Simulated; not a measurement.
Two states of MoN

```
Mo N
1.0
     4.34823    2.17411    2.17411
     2.17411    4.34823    2.17411
     2.17411    2.17411    4.34823
Mo N
2 2
Direct
  0.00000 0.00000 0.00000
  0.50000 0.50000 0.50000
  0.25000 0.25000 0.25000
  0.75000 0.75000 0.75000
```

Level: r2SCAN, with U_eff = 1.34 eV on Mo d (all-electron-ortho-atomic projectors); 500 eV; 7×7×7 Γ-centred mesh; fermi-dirac occupations (width 0.0802 eV); the program, fixed geometry.

State A: Mo1 up, Mo2 up (collinear spin). State B: Mo1 up, Mo2 down (collinear spin).

**Question.** Which state is lower, and how do they differ?

**Answer.** State B is lower by 94.1 meV an atom at zero smearing; in free energy at this smearing B lies -89.5 meV an atom from A.

```csv
state,free energy (meV/atom),largest moment in a small sphere (μB),net moment (μB/cell),gap on mesh (eV),pressure (GPa),largest force (eV/Å)
A,89.5,0.52,1.52,metal,-1.9,0.00
B,0.0,1.47,0.00,metal,21.3,0.00
```

Origin: a known structure type with other elements, at an estimated volume, so it need not be a known compound. Caveats: the k mesh is coarse if the cell is a metal; atoms or cell far from equilibrium.

Cost: of two timed runs behind this (inputs of 4 atoms), the shorter needed 80 s of wall time and the longer 2 min, on one thread (processor not recorded). The program was a development build.
